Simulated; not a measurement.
The cell below belongs to a search over invented structures; it isn't taken from experiment.

Input and command of a plane-wave DFT calculation:

```yaml
crystal:
  lattice:
    - [2.9772701025, 0.0, 0.0]
    - [-1.4886350513, 2.5783915427, 0.0]
    - [0.0, 0.0, 9.0845213698]
  atoms:
    - { symbol: Li, position: [0.6666666667, 0.3333333333, 0.0] }
    - { symbol: Li, position: [0.0, 0.0, 0.6952873457] }
    - { symbol: Li, position: [0.0, 0.0, 0.3047126543] }
    - { symbol: P, position: [0.6666666667, 0.3333333333, 0.5] }
basis:
  ecutwfc: 420
kpoints:
  mp_grid: { grid: [18, 18, 6] }
hamiltonian:
  xc: pbe
scf:
  occupations: { method: gaussian, width: 0.1 }
output:
  forces: true
  stress: true
  eigenvalues: true
  write_density: true
  write_potential: true
  elf: true
  volumetric_format: npy
relax:
  adjacent_minimum: "off"
  f_tol: 0.01
  max_steps: 80
  cell: { stress_tol: 0.05 }
```

```bash
dft run input.yaml --threads 1 --pin off --max-ram 2048MiB --backend cpu --events-out ev --progress --plain --runs-dir out
```

Processor: Arm Neoverse V1, 1 thread, on a host shared with other jobs.

Problem. How long does it run, and how much memory does it take?

Solution. About 85 s, peak memory 0.51 GiB. It solves 11 bands at 148 k points (after reduction by symmetry) with about 1279 plane waves (on the last cell), in 34 SCF iterations over 5 ionic steps.
